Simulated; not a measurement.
# B (fcc type): a single-point run

The task is a single-point run on B (fcc type).

Computed with an electronic-structure code (DFT, PBE, norm-conserving pseudopotentials, the program's default files, scalar-relativistic, unless a step's input says otherwise).

### 1 Starting point

It takes space group Fm-3m (No. 225, cubic). Conventional cell: a = 2.305 Å, b = 2.305 Å, c = 2.305 Å, α = 90.00°, β = 90.00°, γ = 90.00°. Around B (site symmetry m-3m) lie 12 B at 1.63 Å.

Structure file:

```
B
1.0
     0.00000    1.15239    1.15239
     1.15239    0.00000    1.15239
     1.15239    1.15239    0.00000
B
1
Direct
  0.00000 0.00000 0.00000
```

### 2 Running it

File input.yaml:

```yaml
crystal:
  lattice:
    - [0.0, 1.1523929726, 1.1523929726]
    - [1.1523929726, 0.0, 1.1523929726]
    - [1.1523929726, 1.1523929726, 0.0]
  atoms:
    - { symbol: B, position: [0.0, 0.0, 0.0] }
kpoints:
  mp_grid: { grid: [24, 23, 25] }
scf:
  occupations: { method: fermi_dirac, width: 0.05 }
  max_iter: 80
hamiltonian:
  xc: pbe
  pseudopotentials: { kind: nc }
output:
  forces: true
  stress: true
  eigenvalues: true
```

Run with:

```sh
$ dft run input.yaml --threads 1 --pin off --max-ram 2048MiB --backend cpu --events-out ev --progress --plain --runs-dir out
```

Standard output:

```text
Warning: crystal.symmetry: narrowed to the stabiliser of the k-point mesh — unitary ops 48 → 2; excluded 46 operations that carry a point of the 24×23×25 mesh (shift [0, 0, 0]) off the mesh (the run samples exactly the mesh kpoints.mp_grid names, as under crystal.symmetry.detect: false, and its converged state has the mesh's symmetry, not the crystal's; ε∞, the Born charges and the force constants of a linear response (`dielectric:` by the response, `phonons.method: dfpt`) are averaged over those of the crystal's operations that the state keeps within a tolerance, where `mesh_tensors`, `unaveraged_element` or `gamma_mean_max_change_ev_ang2` stands beside them; a row that `dielectric.field_direction` solves alone is averaged likewise, with nothing beside; a Γ-centred mesh of equal divisions is mapped onto itself by every operation and keeps the whole group, as does a half-shifted one under kpoints.further_shifts: images)
Engine: dft
Pseudopotentials: kind: nc
Pseudopotential: B, nc, valence charge 3, recommended cutoff 1116 eV (normal), B.nc.paw
Functional definition: PBE
  parameter kappa = 0.804
  parameter beta = 0.06672455060314922
  exchange = pbe_x(kappa = kappa, mu = beta*pi^2/3)
  correlation = pbe_c(beta = beta)
Crystal: 1 atoms, lattice volume = 3.061 Å³
Basis set: ecut = 1116 eV, 259 PW (Γ), exchange–correlation on 36×36×36 points (8 copies of the dense FFT grid, shifted against one another)
Bands: 6, of which v1, the nominal top of the filled ones, is band 2 counted from 1 (1 counted from 0)
Symmetry: 2 space group operations
k-points: 6901 of 13800
Non-local potential: B, projectors of the file, l = 0: 2, l = 1: 2
Initial density: superposition of atomic densities (chi_scale 0.1, normalization cell)
Initial wavefunctions: pseudopotential atomic-orbital guess
Functional: x = pbe(κ = 0.804, μ = 0.2195149727645171), c = pbe(β = 0.06672455060314922)
SCF iter   1: F=—  HF=-76.665108 eV  |F-HF|=—  |Δ(HF+E_count)|=         —  Δρ=7.08e-2  dr2=4.90e-2  ethr=3.10e-3  ⟨swp⟩=3.9  Hψ=310459  notcnv=0
preconditioner: auto → none  [metal: Δε(μ)=0.000 eV  Ē_g=38.642 eV  σ=0.050 eV  W_gap=0.00  n_scr=0 (ndim 8)  ℏωp=36.8 eV  f_vac=0.000  D(μ)=0.13/eV (n_scr^D=0)]
SCF iter   2: F=—  HF=-76.658848 eV  |F-HF|=—  |Δ(HF+E_count)|=   6.26e-3  Δρ=3.41e-2  dr2=1.12e-2  ethr=1.63e-3  ⟨swp⟩=1.2  Hψ=97833  notcnv=0
SCF iter   3: F=—  HF=-76.657464 eV  |F-HF|=—  |Δ(HF+E_count)|=   1.38e-3  Δρ=4.45e-4  dr2=1.27e-6  ethr=3.73e-4  ⟨swp⟩=1.8  Hψ=47022  notcnv=0  defer=1883
SCF iter   4: F=—  HF=-76.657464 eV  |F-HF|=—  |Δ(HF+E_count)|=   5.68e-8  Δρ=4.91e-5  dr2=6.64e-9  ethr=3.33e-9  ⟨swp⟩=7.2  Hψ=246184  notcnv=0
SCF iter   5: F=-76.657464 eV  HF=-76.657464 eV  |F-HF|=5.77e-11  |Δ(HF+E_count)|=   1.29e-8  Δρ=3.59e-6  dr2=4.85e-11  ethr=2.21e-10  ⟨swp⟩=1.8  Hψ=109520  notcnv=0
SCF 1 converged in 5 iterations: F = -76.657464 eV  dr2 = 4.85e-11
SCF converged after 5 iterations
Free energy (F): -76.657464 eV
Harris-Foulkes:  -76.657464 eV  (|F-HF|=5.77e-11)
Internal energy: -76.656370 eV  (E = F + TS)
E sigma→0 (E₀):  -76.656917 eV
Entropy (-TS):   -0.001094 eV (-1.094 meV/atom)
Fermi energy:    27.680576 eV
--- Per-component energies (eV) ---
  E_band       = 45.265852
  E_kinetic    = 80.185146
  E_local      = 10.006266  (includes V_loc(G=0)·N_el)
  E_nonlocal   = 3.640486
  E_hartree    = 0.099371
  E_xc         = -41.685540
  E_vxc        = -48.764791  (∫ρ·V_xc dr)
  E_ewald      = -128.902100
  E_smearing   = -0.001094  (= −TS)
  E_closure    = 0.000000  (closes the sum)
  Σ components = -76.657464   (vs F -76.657464, Δ=0.00e0)
--- Forces (eV/Å), atoms counted from 1 ---
  atom   1  B      0.00000000     0.00000000     0.00000000
  max |Σ_I F_I| component: 0.00e0 eV/Å
--- Stress (GPa, compression-positive) ---
      566.256380      -0.511249      -0.779481
       -0.511249     563.051657       0.739886
       -0.779481       0.739886     562.998184
  P = ⅓ Tr σ = 564.1021 GPa (5641.021 kbar)
--- Band table (eV; the first three rows and the last of 6901) ---
  k-point 0: bands = ["-0.3911", "56.0786", "56.0790", "56.0791", "75.2684", "75.2687"]
  k-point 1: bands = ["-0.3004", "55.3517", "55.9151", "55.9153", "73.8416", "75.5909"]
  k-point 2: bands = ["-0.0282", "53.2764", "55.4654", "55.4656", "72.3507", "76.4718"]
  k-point 6900: bands = ["15.4760", "28.7129", "37.0787", "38.1287", "50.4308", "65.4741"]
```

Run time: 37 s. Hardware: 1 thread of Arm Neoverse V1, shared host; peak memory 0.79 GiB.

### 3 Can this be trusted?

This run ends as converged, with warnings (symmetry narrowed by mesh). It gives a pressure of 564 GPa, which is large; a structure far from rest gives such values too, whatever the setting.

Look at the input: kpoints.mp_grid.grid is [24, 23, 25]. What could go wrong: uneven k-mesh. It still converged here, which does not make the setting sound.

Run again and compare: set kpoints.mp_grid.grid to [24, 24, 24].

### 4 A check with that setting changed

Other changes include scf.max_iter.

Edit input.yaml of step 2 so:

```diff
@@ -8,6 +8,5 @@
 kpoints:
-  mp_grid: { grid: [24, 23, 25] }
+  mp_grid: { grid: [24, 24, 24] }
 scf:
   occupations: { method: fermi_dirac, width: 0.05 }
-  max_iter: 80
 hamiltonian:
```

Run with:

```sh
$ dft run input.yaml --threads 1 --pin off --max-ram 2048MiB --backend cpu --events-out ev --progress --plain --runs-dir out
```

From the output:

```text
[...]
Basis set: ecut = 1116 eV, 259 PW (Γ), exchange–correlation on 36×36×36 points (8 copies of the dense FFT grid, shifted against one another)
[...]
k-points: 413 of 13824
[...]
SCF iter   1: F=—  HF=-76.664441 eV  |F-HF|=—  |Δ(HF+E_count)|=         —  Δρ=7.08e-2  dr2=4.89e-2  ethr=3.10e-3  ⟨swp⟩=3.9  Hψ=18600  notcnv=0
preconditioner: auto → none  [metal: Δε(μ)=0.028 eV  Ē_g=38.641 eV  σ=0.050 eV  W_gap=0.14  n_scr=0 (ndim 8)  ℏωp=36.8 eV  f_vac=0.000  D(μ)=0.12/eV (n_scr^D=0)]
SCF iter   2: F=—  HF=-76.658197 eV  |F-HF|=—  |Δ(HF+E_count)|=   6.24e-3  Δρ=3.40e-2  dr2=1.12e-2  ethr=1.63e-3  ⟨swp⟩=1.2  Hψ=5863  notcnv=0
[...]
SCF iter   4: F=—  HF=-76.656819 eV  |F-HF|=—  |Δ(HF+E_count)|=   1.95e-7  Δρ=5.00e-5  dr2=6.68e-9  ethr=3.33e-9  ⟨swp⟩=7.2  Hψ=14672  notcnv=0
SCF iter   5: F=-76.656819 eV  HF=-76.656819 eV  |F-HF|=5.57e-11  |Δ(HF+E_count)|=   1.34e-8  Δρ=3.50e-6  dr2=4.51e-11  ethr=2.23e-10  ⟨swp⟩=1.5  Hψ=6475  notcnv=0
[...]
SCF converged after 5 iterations
Free energy (F): -76.656819 eV
[...]
E sigma→0 (E₀):  -76.656310 eV
[...]
Fermi energy:    27.700428 eV
[...]
  P = ⅓ Tr σ = 564.2585 GPa (5642.585 kbar)
[...]
```

It took 2.2 s on 1 thread of Arm Neoverse V1, shared host; peak memory 0.22 GiB.

```csv
run,ending,energy change,pressure (GPa),gap (eV),force (eV/Å),cycles,time
first try,converged,-0.6 meV/atom,564.1,0.00,0.00,5,37 s
second try,converged,0,564.3,0.00,0.00,5,2.2 s
```

### 5 Outcome

| quantity | value |
| --- | --- |
| first try | converged, 5 SCF cycles |
| fault in the input | uneven k-mesh |
| second try | converged, 5 SCF cycles |
| energy (zero set by the potentials) | -76.6568 eV |
| pressure | 564.26 GPa |
| gap on the mesh | none (metal on this mesh) |
| largest force | 0.000 eV/Å |

In words: Both runs converge, but the first lies -0.6 meV/atom from the second. The second, on usual settings, is the one to trust of the two, though its own convergence isn't tested here. The structure is not at rest: the sound run finds 564 GPa, so these are no properties of the relaxed crystal. 
